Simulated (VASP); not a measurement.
Runs of VASP 6.6.1 on BeF2. Symmetry: Fm-3m, No. 225, cubic system. Conventional cell: a = 4.570 Å, b = 4.570 Å, c = 4.570 Å, α = 90.00°, β = 90.00°, γ = 90.00°. Be (site symmetry m-3m) is surrounded by 8 F at 1.98 Å. Around F (site symmetry -43m) lie 4 Be at 1.98 Å. The cell comes from a database or a generator and needn't be the stable form of this composition.

| task | cell | cutoff (eV) | gap on the mesh (eV) | pressure (GPa) |
| --- | --- | --- | --- | --- |
| relaxation of cell and atoms | relaxed from: cell and atoms relaxed from a first guess | 600 | 6.15 | 0.0 |
| single point | as given | 520 | 6.12 | -0.4 |
| electric field gradients | as given | 520 | 6.12 | (a) |
| single point | cell and atoms relaxed from a first guess | 520 | 6.12 | -0.4 |

Alike in all rows: level PBE; potentials or basis VASP PAW PBE potentials, release 64 (Be, F); no spin polarisation; k mesh 14 × 14 × 14; smearing fermi-dirac 0.05 eV.

Problem. Fill in the values left out.

Solution. (a) -0.3.

A k mesh can miss the band edges.

Cost: 3 timed runs behind this (inputs of 3 atoms) needed 13 s to 2.5 min of wall time each, on one MPI rank of Intel Xeon Platinum 8488C (Sapphire Rapids). Of these: PBE single point, 13 s; PBE cell relaxation, 2.5 min. This isn't a like-for-like benchmark. The hosts were shared with other jobs, which can slow a run.
